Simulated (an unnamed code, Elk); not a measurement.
# Core holes on Zr in elemental Zr

```
Zr
1.0
    -4.82878    2.78789    5.21508
     4.82878   -2.78789    5.21508
     1.60959    2.78789   -5.21508
Zr
8
Cartesian
  -3.2192 1.8586 6.5188
  1.6096 -0.9293 6.5188
  0.0000 1.8586 1.3038
  0.0000 1.8586 6.5188
  -1.6096 0.9293 3.9113
  3.2192 -1.8586 3.9113
  1.6096 0.9293 -1.3038
  1.6096 0.9293 3.9113
```

The cell is held at a set volume and isn't relaxed, so it needn't be at zero pressure.

Computed with Elk 11.2.3 (with local patches); functional PBE, scalar-relativistic. Settings: a Γ-centred 8×8×8 k mesh, Fermi–Dirac smearing of 0.082 eV, R·Kmax = 7, lmax = 8, sphere radii Zr 2.86 bohr, no spin polarisation. Methods: all-electron APW+lo with Dirac cores.

Elk's basis wasn't converged run by run.

Part or all of an electron is taken from a core state of atom 1 (Zr) and put into the lowest empty bands, so the cell stays neutral. The hole repeats at 6.1 Å and is shared by both spins, which makes its energy higher than that of a spin-polarised hole, most of all for deep s shells.

```csv
hole,ground-state level below the Fermi level (eV),ΔE per electron (eV),level below the new Fermi level (eV),valence charge drawn into the sphere (e)
0.50 in 2p3/2,2167.81,2190.41,2213.18,0.576
1.00 in 2p3/2,2167.81,2213.08,?,1.182
1.00 in 2p1/2,2253.67,2301.01,2348.57,1.182
```

Q: What belongs in the row "1.00 in 2p3/2", column "level below the new Fermi level (eV)"?

A: 2258.55.

Q: Which two entries should agree by Slater's transition-state argument, and do they?

A: The level at half a hole and the energy of the whole hole: 2213.18 against 2213.08 eV, a difference of 0.10 eV. The whole hole costs 45.3 eV more than the depth of the ground-state level.

Q: What spin–orbit splitting do the two whole holes give?

A: 87.93 eV, against 85.86 eV between the ground-state levels.

Q: What does the unnamed code give on PAW files with a hole dataset, in the same cell and mesh (cutoff 420 eV, files made under PBE, valence without spin)?

A: 2p 2239.38 eV. For p, d and f shells these are weighted means of the spin–orbit lines, which lie above the line of higher j. The two programs treat the hole's spin and the core's relativity in different ways, so their absolute values needn't agree.

Q: Replace the atom by Nb (the equivalent core). How alike is the screening?

A: The sphere gains 1.145 e over the ground state, against 1.182 e of valence charge with the whole hole.

The d density of states in the atom's sphere (states/eV, from each run's Fermi level), which dipole absorption from the hole's shell reaches:

```
E (eV)  ground state  whole hole    Z+1
  -1.0         0.834       1.382  1.351
  -0.5         0.732       0.981  0.956
   0.0         0.723       1.327  1.291
   0.5         1.124       1.580  1.554
   1.0         1.166       1.419  1.413
   1.5         1.062       1.005  1.021
   2.0         0.678       0.611  0.623
   2.5         0.616       0.603  0.612
   3.0         0.627       0.617  0.625
   3.5         0.690       0.869  0.870
   4.0         0.982       1.199  1.222
   4.5         1.346       1.015  1.071
   5.0         1.386       0.491  0.531
   5.5         0.684       0.233  0.249
   6.0         0.357       0.145  0.156
   6.5         0.313       0.149  0.160
   7.0         0.258       0.137  0.146
   7.5         0.165       0.082  0.086
   8.0         0.080       0.046  0.049
   8.5         0.054       0.049  0.057
   9.0         0.148       0.139  0.152
   9.5         0.218       0.168  0.184
```

Wall time of the runs with 8 atoms in the input: unnamed code, 25 s. They ran on 2 threads of AMD EPYC 9R45 (Zen 5). The hosts were shared, and the unnamed code was a development build.
